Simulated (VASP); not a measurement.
## WS₂ (1T (CdI2) bulk), r²SCAN single-point calculation: the unnamed code's output and VASP's

```cif
data_structure
_symmetry_space_group_name_H-M 'P 1'
_symmetry_Int_Tables_number 1
_cell_length_a 3.2288
_cell_length_b 3.2288
_cell_length_c 5.9936
_cell_angle_alpha 90.000
_cell_angle_beta 90.000
_cell_angle_gamma 120.000
_cell_volume 54.11
loop_
_atom_site_label
_atom_site_type_symbol
_atom_site_fract_x
_atom_site_fract_y
_atom_site_fract_z
_atom_site_occupancy
W1 W 0.00000 0.00000 0.00000 1
S1 S 0.33333 0.66667 0.25668 1
S2 S 0.66667 0.33333 0.74332 1
```

The unnamed code printed

```
SCF 1 converged in 7 iterations: F = -12210.686892 eV  dr2 = 9.34e-9
  greatest PAW one-centre occupation: 0.999 electrons in one spin orbital (limit 2), on the W atom at site 0 (counted from 0), in its partial waves of l = 0
NSCF: frozen V_eff on 7 k-points
SCF converged after 7 iterations
Free energy (F): -12210.686892 eV
Harris-Foulkes:  -12210.686892 eV  (|F-HF|=1.45e-8)
Internal energy: -12210.685471 eV  (E = F + TS)
E sigma→0 (E₀):  -12210.686181 eV
Entropy (-TS):   -0.001421 eV (-0.474 meV/atom)
Fermi energy:    11.596333 eV
--- Per-component energies (eV) ---
  E_band       = -212.216418
  E_kinetic    = 666.185351
  E_local      = -1679.048542  (includes V_loc(G=0)·N_el)
  E_nonlocal   = 58.167395
  E_hartree    = 656.573910
  E_xc         = -432.786459
  E_vxc        = -449.245815  (∫ρ·V_xc dr)
  E_paw        = -9812.275360  (= ΣΔE_a)
  E_vpaw       = -143.673680  (= ΣTr[D̂ρ^β])
  E_aug_tail   = -0.000048  (compensation charges beyond the density's cutoff)
  E_vtau       = 22.251709  (kinetic-family band-sum trace: ∫τ·v_τ [+ j·A + Jᵃ·Aᵃ] dr)
  E_ewald      = -1666.694236
  E_core_change = -0.807482  (= ΣΔE_core)
  E_smearing   = -0.001421  (= −TS)
  E_closure    = -0.000000  (closes the sum)
  Σ components = -12210.686892   (vs F -12210.686892, Δ=0.00e0)
--- Forces (eV/Å), atoms counted from 1 ---
  atom   1  W     -0.00000000    -0.00000000     0.00000000
  atom   2  S     -0.00000000     0.00000000    -0.05514401
  atom   3  S      0.00000000    -0.00000000     0.05514401
  max |Σ_I F_I| component: 9.25e-18 eV/Å
--- Stress (GPa, compression-positive) ---
        1.345281      -0.000000       0.000000
        0.000000       1.345281      -0.000000
        0.000000      -0.000000       1.152063
  P = ⅓ Tr σ = 1.2809 GPa (12.809 kbar)
--- Band table (eV; the first three rows and the last of 69) ---
  k-point 0: bands = ["-65.2700", "-28.8228", "-28.8228", "-28.7979", "-4.7899", "-2.7452", "3.6334", "6.9667", "6.9667", "9.6524", "10.4703", "10.7050", "10.7050", "10.8706", "10.8706", "15.0822", "15.0822"]
  k-point 1: bands = ["-65.2700", "-28.8228", "-28.8228", "-28.7979", "-4.6656", "-2.9904", "4.1537", "6.9779", "6.9779", "8.3071", "10.6958", "10.6958", "10.8011", "10.8011", "11.3489", "15.2547", "15.2547"]
  k-point 2: bands = ["-65.2700", "-28.8228", "-28.8228", "-28.7980", "-4.5027", "-3.2649", "4.8849", "6.9893", "6.9893", "7.2177", "10.6879", "10.6879", "10.7332", "10.7332", "11.7454", "15.4329", "15.4329"]
  k-point 68: bands = ["-65.2528", "-29.0370", "-29.0370", "-28.7316", "-2.2572", "-2.2572", "5.2948", "5.2948", "5.3309", "7.0726", "7.2542", "7.2542", "12.0823", "12.0823", "12.3828", "16.0976", "16.0976"]
```

Each program uses its own PAW datasets. VASP's cell holds 26 valence electrons and the unnamed code's 26. The unnamed code's stress includes a Pulay correction; VASP's doesn't.

Problem. What does VASP give for the same cell and level of theory?

Solution. gap between bands v and c -1.67 eV (bands overlap: a metal); least direct gap 0.00 eV; pressure 1.4 GPa; largest force 0.05 eV/Å.

From OUTCAR

```
k-points           NKPTS =     69   k-points in BZ     NKDIM =     69   number of bands    NBANDS=     20

   NELECT =      26.0000    total number of electrons

   dimension x,y,z NGX =    24 NGY =   24 NGZ =   48
   dimension x,y,z NGXF=    48 NGYF=   48 NGZF=   96

  energy-cutoff  :      520.00
  volume of cell :       54.11
      direct lattice vectors                 reciprocal lattice vectors
     3.228764391  0.000000000  0.000000000     0.309716002  0.178814617  0.000000000
    -1.614382195  2.796191985  0.000000000     0.000000000  0.357629235  0.000000000
     0.000000000  0.000000000  5.993645311     0.000000000  0.000000000  0.166843373

 k-points in reciprocal lattice and weights: KPOINTS created by Atomic Simulation Env
   0.00000000  0.00000000  0.00000000       0.002
   0.08333333 -0.00000000  0.00000000       0.010
   0.16666667 -0.00000000  0.00000000       0.010
   0.25000000 -0.00000000  0.00000000       0.010
   0.33333333 -0.00000000  0.00000000       0.010
   0.41666667 -0.00000000  0.00000000       0.010
   0.50000000 -0.00000000  0.00000000       0.005
   0.08333333  0.08333333  0.00000000       0.010
   ...

 E-fermi :   7.4187

 k-point     1 :       0.0000    0.0000    0.0000
  band No.  band energies     occupation
      1     -69.5290      2.00000
      2     -33.0398      2.00000
      3     -33.0398      2.00000
      4     -33.0054      2.00000
      5      -8.9687      2.00000
      6      -6.9294      2.00000
      7      -0.5705      2.00000
      8       2.7770      2.00000
      9       2.7770      2.00000
     10       5.4546      2.00000
     11       6.2925      2.00000
     12       6.5333      2.00000
     13       6.5333      2.00000
     14       6.6820      2.00000
     15       6.6820      2.00000
     16      10.8923      0.00000
     17      10.8923      0.00000
     18      13.4561      0.00000
     19      13.7093      0.00000
     20      16.9974      0.00000

 k-point     2 :       0.0833   -0.0000    0.0000
  band No.  band energies     occupation
      1     -69.5279      2.00000
      2     -33.0609      2.00000
      3     -33.0447      2.00000
      4     -33.0015      2.00000
      5      -8.8476      2.00000
      6      -6.9142      2.00000
      7      -0.4218      2.00000
      8       2.5266      2.00000
      9       2.8425      2.00000
     10       5.4001      2.00000
     11       5.6268      2.00000
     12       5.8409      2.00000
     13       6.3167      2.00000
     14       7.2192      1.99991
     15       7.3639      1.87828
     16      10.6671      0.00000
     17      10.8727      0.00000
     18      14.0502      0.00000
     19      14.1332      0.00000
     20      16.7455      0.00000

 k-point     3 :       0.1667   -0.0000    0.0000
  band No.  band energies     occupation
      1     -69.5251      2.00000
      2     -33.1180      2.00000
      3     -33.0581      2.00000
      4     -32.9907      2.00000
      5      -8.5014      2.00000
      6      -6.8717      2.00000
      7       0.0007      2.00000
      8       2.0521      2.00000
      9       2.9848      2.00000
     10       3.9745      2.00000
     11       5.2268      2.00000
     12       5.5861      2.00000
     13       6.1591      2.00000
     14       7.5999      0.00023
     15       7.9405      0.00000
     16      10.6288      0.00000
     17      10.9303      0.00000
     18      14.8348      0.00000
     19      15.1060      0.00000
     20      16.6639      0.00000

 k-point     4 :       0.2500   -0.0000    0.0000
  band No.  band energies     occupation
      1     -69.5212      2.00000
      2     -33.1951      2.00000
      3     -33.0764      2.00000
      4     -32.9760      2.00000
      5      -7.9854      2.00000
      6      -6.8054      2.00000
      7       0.5856      2.00000
      8       1.7095      2.00000
      9       2.4872      2.00000
     10       3.0510      2.00000
     11       4.9045      2.00000
     12       5.0342      2.00000
     13       5.9068      2.00000
     14       8.0784      0.00000
     15       8.2947      0.00000
     16      11.1757      0.00000
     17      11.2024      0.00000
     18      14.6666      0.00000
     19      15.2212      0.00000
     20      16.4051      0.00000

 ...

  Total        0.4931803      0.4931803      0.4089046      0.0000000      0.0000000     -0.0000000
  in kB       14.6023220     14.6023220     12.1070455      0.0000000      0.0000000     -0.0000000
  external PRESSURE =      13.7705631 kB  Pullay stress =       0.0000000 kB

 POSITION                                       TOTAL-FORCE (eV/Angst)
 -----------------------------------------------------------------------------------
      0.00000      0.00000      0.00000         0.000000      0.000000      0.000000
      0.00000      1.86413      1.53847         0.000000     -0.000000     -0.045448
      1.61438      0.93206      4.45518        -0.000000      0.000000      0.045448
 -----------------------------------------------------------------------------------
    total drift:                               -0.000000      0.000000     -0.000000

  FREE ENERGIE OF THE ION-ELECTRON SYSTEM (eV)
  ---------------------------------------------------
  free  energy   TOTEN  =       -69.1205411517 eV

  energy  without entropy=      -69.1191165444  energy(sigma->0) =      -69.11982885
```

Timing: the r2SCAN single point behind this (3 atoms in its input) took 77 s of wall time on one MPI rank of Intel Xeon 6975P-C. The command was `mpirun -np 1 vasp_std`. The host was shared with other jobs, which can slow a run.
